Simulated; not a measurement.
## Charge transition levels of Li started on a B site in zincblende BN

Supercell of 64 atoms (a = 7.212 Å, b = 7.212 Å, c = 7.212 Å, α = 90.00°, β = 90.00°, γ = 90.00°), the single k point (¼, ¼, ¼) without its symmetry partners, the program with PAW and plane waves, without spin–orbit coupling. Each charge state was relaxed with PBEsol; where several starts ran, each row takes the lowest. The valence top and gap of the host come from its small cell on a dense mesh, with the band extrema sought between the mesh points, lined up by the mean potential. Energies hold the monopole and alignment terms (assumed dielectric constant 7.1) and put the Fermi level at the host's valence top.

PBEsol (host gap 4.30 eV):

```tsv
charge	energy less that of q = +1 (eV)	moment (μB)	nearest atoms to the placed atom or the middle of the vacant sites (Å)
+1*	0.000	1.0	N 1.70, N 1.75, N 1.75, N 1.89
0	-0.309	2.0	N 1.70, N 1.77, N 1.78, N 1.78
−1	0.411	1.0	N 1.72, N 1.72, N 1.72, N 1.81
−2	1.891	0 (no spin)	N 1.72, N 1.73, N 1.73, N 1.74
```

Task: Where do the PBEsol transition levels lie? A level (q/q′) is [E(q′) − E(q)]/(q − q′).

Result: Among the charges computed, from the valence top: (+1/0) at -0.31 eV (with a starred state), below the gap; (0/−1) at 0.72 eV; (−1/−2) at 1.48 eV.

* the charge sits partly or wholly in a band of the host, so this cell can't place a level with this state, and a match or miss with it says little.

A level within a few tenths of an eV of an edge may be shallow, or near the edge only because that functional's gap is too small. A cell of this size at one k point can't place a shallow carrier.

Semilocal functionals tend to spread a hole or an electron that a hybrid traps.

By PBEsol the host's top filled band at this k point lies 0.38 eV below the valence top and its lowest empty band 1.15 eV above the conduction edge. A charge in those bands shifts the levels by as much, and the point-charge term doesn't apply to it.

A level outside the gap means that one of its two charge states isn't stable for a Fermi level in the gap, in this cell.

Li on the B site acts as a deep double acceptor here, with (0/−1) at 0.72 eV and (−1/−2) at 1.48 eV, both in the lower part of the gap. Li supplies one valence electron where B supplies three, leaving two holes in states expected to be mainly N 2p in character. The neutral moment of 2.0 μB fits parallel holes in near-degenerate orbitals, and the first added electron leaves one unpaired. The second electron costs more, chiefly because it enters a centre that is already negative, with relaxation offsetting part of the repulsion. The listed Li–N distances are nearly equal in the −2 state, which suggests that filling the last hole removes most of the uneven distortion.

Among the charges computed, −2 is favoured for a Fermi level from 1.48 eV up to the conduction edge. Levels this deep would give few free holes at room temperature, so the results don't support substitutional Li as an efficient p-type dopant. Whether Li prefers this site to an interstitial one, where it would normally act as a compensating donor, remains open.

Run times: 7 of the runs behind this took 0.3 to 51 s of wall time each (median 11 s), on 7 to 8 threads of Arm Neoverse V2 (where recorded), plus one NVIDIA GB300 GPU for one of the runs. Of these: PBEsol single point (3 runs), 0.3 to 3.6 s each on 7 to 8 threads, plus one NVIDIA GB300 GPU for one of the runs; PBEsol relaxation (3 runs, 64 atoms), 27 to 51 s each on 7 threads. Launch command of the longest: `dft run in.yaml --threads 7 --pin off --max-ram 13300MiB --runs-dir r --events-out ev --progress --plain`. The times give a sense of scale, and aren't a controlled comparison. Some machines were shared, and the program was a development build.
